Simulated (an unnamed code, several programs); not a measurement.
Li3BrO in the antiperovskite structure, relaxed with PBE in the unnamed code (plane waves, PAW): space group Pm-3m (No. 221), cubic; conventional cell a = 3.986 Å, 12.67 Å³ an atom. Around Br lie 12 Li at 2.82 Å; around O lie 6 Li at 1.99 Å; around Li lie 2 O at 1.99 Å and 4 Br at 2.82 Å. The cell was then scaled with its shape and fractional coordinates held. Simulation only: spin-unpolarised, and no claim that this is the phase found in nature.

```csv
V (Å³/atom),E (meV/atom)
11.909,7.91
12.669,0.00
13.049,1.59
13.429,6.21
```

(1) Pass a cubic E = c₀ + c₁u + c₂u² + c₃u³, with u = V − 12.764 Å³, through these points.

(2) Where is the minimum, and what bulk modulus follows?

(3) Predict the energy and the pressure at the withheld volume, 12.289 Å³.

Answers

(1) c₀ = 0.09, c₁ = +2.040, c₂ = 11.790, c₃ = -1.5187 (meV and Å³).

(2) dE/du = 0 at u = -0.085, so V₀ = 12.68 Å³. B = V₀ d²E/dV² = 12.68 × (2c₂ + 6c₃u) = 12.68 × 24.356 = 309 meV/Å³, and 1 meV/Å³ is 0.16022 GPa: 49 GPa. A third-order Birch-Murnaghan fit to all five points gives 12.68 Å³ and 49 GPa.

(3) With u = -0.475: E ≈ 1.94 meV and P = −dE/dV ≈ +1.63 GPa. The run gives 1.92 meV and, from its stress, +1.62 GPa.

Time and hardware: 5 of the runs behind this (PBE single point; inputs of 5 atoms) needed 0.78 to 0.85 s of wall time each (median 0.82 s), on 2 threads of Arm Neoverse V2. The hosts were shared, so the times are rough. The unnamed code was a development build.
